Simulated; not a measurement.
Method: DFT PBE, scalar-relativistic, plane waves, PAW. Several structures of La4Hf2O from a search were relaxed, and the powder pattern of one of them was computed from 10° to 70° in 2θ (λ = 1.5406 Å).

Cu Kα1 powder pattern (kinematic, no thermal factors).
```json
{"2θ (°)": "17.36", "relative intensity": "2"}
{"2θ (°)": "29.13", "relative intensity": "2"}
{"2θ (°)": "30.95", "relative intensity": "100"}
{"2θ (°)": "34.70", "relative intensity": "10"}
{"2θ (°)": "35.13", "relative intensity": "15"}
{"2θ (°)": "36.27", "relative intensity": "39"}
{"2θ (°)": "40.48", "relative intensity": "1"}
{"2θ (°)": "41.23", "relative intensity": "3"}
{"2θ (°)": "43.87", "relative intensity": "1"}
{"2θ (°)": "47.18", "relative intensity": "2"}
{"2θ (°)": "51.39", "relative intensity": "20"}
{"2θ (°)": "52.23", "relative intensity": "14"}
{"2θ (°)": "54.60", "relative intensity": "2"}
{"2θ (°)": "56.06", "relative intensity": "5"}
{"2θ (°)": "60.45", "relative intensity": "7"}
{"2θ (°)": "60.92", "relative intensity": "1"}
{"2θ (°)": "61.96", "relative intensity": "28"}
{"2θ (°)": "64.24", "relative intensity": "3"}
{"2θ (°)": "64.52", "relative intensity": "10"}
{"2θ (°)": "66.61", "relative intensity": "6"}
{"2θ (°)": "68.62", "relative intensity": "3"}
```

**Question.** Which structure gives it?
A. Space group R-3m (No. 166), trigonal, a = 3.525 Å, c = 53.327 Å. Around La on its first site lie 3 O at 2.54 Å, 9 La at 3.53–3.65 Å and 3 La at 4.03 Å; Hf is surrounded by 3 Hf at 3.10 Å, 3 La at 3.40 Å and 6 Hf at 3.53 Å; O is surrounded by 6 La at 2.54 Å; 1 more site not described.
B. Space group I-42m (No. 121), tetragonal, a = 8.762 Å, c = 5.634 Å. La is surrounded by 1 O at 2.35 Å, 4 Hf at 3.60–3.62 Å and 7 La at 3.70–3.92 Å; around Hf lie 2 Hf at 2.82 Å and 8 La at 3.60–3.62 Å; O is surrounded by 4 La at 2.35 Å.
C. Space group P-3m1 (No. 164), trigonal, a = 3.516 Å, c = 17.740 Å. Around La on its first site lie 3 O at 2.53 Å, 9 La at 3.52–3.64 Å and 3 La at 3.98 Å; Hf is surrounded by 3 Hf at 3.10 Å, 3 La at 3.43 Å and 6 Hf at 3.52 Å; O has 6 La at 2.53 Å; 1 more site not described.
D. Space group P4/mmm (No. 123), tetragonal, a = 3.500 Å, c = 15.313 Å. La on a site of symmetry 4mm is surrounded by 1 O at 2.92 Å, 4 Hf at 3.43 Å, 4 La at 3.50 Å and 4 La at 3.83 Å; around Hf lie 8 La at 3.42–3.43 Å and 4 Hf at 3.50 Å; around O lie 4 La at 2.47 Å and 2 La at 2.92 Å; 2 more sites not described.

**Answer.** D. Its strongest line, at 2θ = 30.95°, has d = λ/(2 sin θ) = 2.887 Å and is the (1 0 3) reflection of the conventional P4/mmm cell with a = 3.500 Å, c = 15.313 Å. The others have their strongest lines at 27.7° (I-42m); 33.1° (P-3m1); 34.7° (R-3m). In energy it is the lowest of those shown.

These are computed cells and needn't be stable.

Time and hardware: 4 of the runs behind this (PBE cell relaxation; inputs of 7 atoms) took 3.2 to 24 min of wall time each, on one thread of Intel Xeon at 2.7 GHz. Launch command: `dft run input.yaml --threads 1 --pin off --max-ram 2560MiB --backend cpu --events-out ev --progress --plain --runs-dir out`. The hosts were shared, so the times are rough. The program was a development build.
